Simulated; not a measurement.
Free-standing sheet of CdBrCl (a trial structure of the 1H type), cell area 12.371 Å²:

```xyz
3
Lattice="3.7796 0.0000 0.0000 -1.8898 3.2732 0.0000 0.0000 0.0000 32.0000" Properties=species:S:1:pos:R:3 pbc="T T F"
Cd    0.0000    0.0000   16.0617
Cl    0.0000    2.1821   17.6521
Br    0.0000    2.1821   14.2862
```

Computed with an electronic-structure code, DFT PBE+D3(BJ), scalar-relativistic, plane waves, PAW. Cutoff 420 eV; k points 9×9×1 on the computed 3-atom cell (Γ-centred); Gaussian smearing, width 0.02 eV; no spin polarisation. No periodic images along c.

In an external field along +c, atoms held, its energy changes by -2.788 meV a cell at +0.2 V/Å and by -10.114 meV at −0.2 V/Å.

**Question.** What dipole and polarisability along c does the sheet have?

**Answer.** ΔE = −pF − αF²/2. The odd part gives p = −[ΔE(+F) − ΔE(−F)]/(2F) = -0.0183 e·Å a cell (-0.088 D; the two faces differ). The even part gives α = −[ΔE(+F) + ΔE(−F)]/F² = 0.3226 e·Å²/V.

**Question.** What thickness does that polarisability stand for?

**Answer.** α/(ε0·A) = 0.3226 × 180.95/12.371 = 4.72 Å. For a slab of thickness t and dielectric constant ε this equals t(1 − 1/ε), so it is the thickness over which the sheet would screen the field wholly.

**Question.** Predict the energy change at +0.35 V/Å.

**Answer.** −p·0.35 − α·0.35²/2 = -13.35 meV; the calculation gives -13.36 meV, so the response is still linear.

Timing: 4 timed runs behind this (PBE+D3(BJ) single point; inputs of 3 atoms) took 23 to 62 s of wall time each, on one thread (processor not recorded). The program was a development build.
